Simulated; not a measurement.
# LuP (WC type): other levels of theory at one geometry

An exercise on one series of results from a longer session: the logs are not shown, and one member is left open.

Program: an electronic-structure code. Level of theory: DFT at several levels, plane waves, PAW. These are calculated values, not measurements.

1 further run of the same task is left out (it didn't finish). Runs told in other sessions of the task aren't counted.

### The system as given

The structure is hexagonal, space group P-6m2 (No. 187). Conventional cell: a = 3.819 Å, b = 3.819 Å, c = 3.476 Å, α = 90.00°, β = 90.00°, γ = 120.00°. Around Lu (site symmetry -6m2) lie 6 P at 2.81 Å. Around P (site symmetry -6m2) lie 6 Lu at 2.81 Å.

Coordinates:

```
CELL_PARAMETERS angstrom
3.81941 0.00000 0.00000
-1.90971 3.30771 0.00000
0.00000 0.00000 3.47572
ATOMIC_POSITIONS crystal
Lu 0.00000 0.00000 0.00000
P 0.66667 0.33333 0.50000
```

This cell comes from an earlier session at PBE: 21.955 Å³/atom at 0.00 GPa, on a 10×10×10 mesh, a metal on this mesh.

Levels to run: PBE+SOC; r²SCAN; PBEsol; LDA. Hardware: 2 threads of Arm Neoverse V2, shared host.

Set-up of the first run:

The input, input.yaml:

```yaml
crystal:
  lattice:
    - [3.8194102642, 0.0, 0.0]
    - [-1.9097051321, 3.3077063163, 0.0]
    - [0.0, 0.0, 3.4757192223]
  atoms:
    - { symbol: Lu, position: [0.0, 0.0, 0.0] }
    - { symbol: P, position: [0.6666666667, 0.3333333333, 0.5] }
basis:
  ecutwfc: 420
  ecutrho_ratio: 4
kpoints:
  mp_grid: { grid: [10, 10, 10] }
hamiltonian:
  xc: pbe
scf:
  occupations: { method: gaussian, width: 0.05 }
output:
  forces: true
  stress: true
  eigenvalues: true
  populations: true
  hubbard: { sites: [{ species: Lu, l: f }] }
  dos: { projected: true, de: 0.02 }
  write_density: true
  write_potential: true
  elf: true
  volumetric_format: npy
magnetization:
  noncollinear: true
  spin_orbit: true
```

The run is started by

```sh
dft run input.yaml --threads 2 --pin off --max-ram 2662MiB --backend cpu --events-out ev --progress --plain --runs-dir out
```

Among the steps run: PBE+SOC; r²SCAN; PBEsol; LDA.

One of the session's tables, all rows but one given; the rest of the session is left out.

| level | pressure (GPa) |
| --- | --- |
| PBE | 0.0 |
| LDA | -5.9 |
| PBEsol | ? |
| PBE+SOC | -0.3 |
| r²SCAN | -0.5 |

**Question.** Estimate the row for PBEsol.

As computed: pressure (GPa): -3.4. In the column «pressure (GPa)» it lies between LDA (-5.9) and r²SCAN (-0.5).

The pressure runs from -5.9 GPa (LDA) to 0.0 GPa (PBE); a negative pressure means that level wants a smaller cell, a positive one a larger cell. Total energies of different levels have different zeros and can't be compared.

Wall times with 2 atoms in the input: LDA single point, 4.3 s; PBEsol single point, 4.5 s; r2SCAN single point, 11 s; PBE single point, 20 s; PBE single point with spin-orbit coupling, 25 s. They ran on 2 threads of Arm Neoverse V2. This isn't a like-for-like benchmark. The machines were shared with other jobs. The program was a development build.
